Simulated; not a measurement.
Level of theory: DFT PBE, scalar-relativistic, plane waves, PAW. All cells share a 420 eV cutoff and Γ-centred k meshes spaced at most about 0.3 Å⁻¹ (about 0.25 or finer for metals, 2π included). No spin polarisation.

All energies are static (0 K, no zero-point motion).

Task: Order these relaxed structures of Ge3As2 by energy, lowest first, with the energy over the lowest of them.
A.

```
Ge As
1.0
    -1.92761    6.09621    2.44941
     1.92761   -6.09621    2.44941
     1.92761    6.09621   -2.44941
Ge As
3 2
Cartesian
  0.0000 7.8852 0.8162
  0.0000 4.3072 0.8162
  0.0000 0.0000 1.9355
  0.0000 1.8863 0.0531
  0.0000 10.3061 0.0531
```

B.

```
Ge As
1.0
     3.80411    0.00000    0.00000
    -1.90205    3.29445    0.00000
     0.00000    0.00000   18.73865
Ge As
6 4
Cartesian
  0.0000 0.0000 0.0000
  0.0000 0.0000 9.3693
  0.0000 0.0000 3.2591
  0.0000 0.0000 6.1103
  0.0000 0.0000 15.4796
  0.0000 0.0000 12.6284
  0.0000 2.1963 1.8708
  0.0000 2.1963 7.4986
  1.9021 1.0982 16.8679
  1.9021 1.0982 11.2401
```

Result: A (0 meV/atom), B (69 meV/atom). Forms: A Imm2; B P6_3/mmc. Counting As atoms around Ge (those within 1.25 times the shortest such distance or 1.15 times the sum of covalent radii; the shortest distance is added where it is long for a bond; a slash parts the counts of unlike sites): A has Ge 2/3; B has Ge 3/6 from 2.9 Å. Both come from invented guesses. Even the lowest of the cells shown lies +0.12 eV/atom against the elements.

Cells relaxed within their symmetry can be saddle points. Some structure types and database cells were kept out of the candidates from the start, so a known form may be missing.
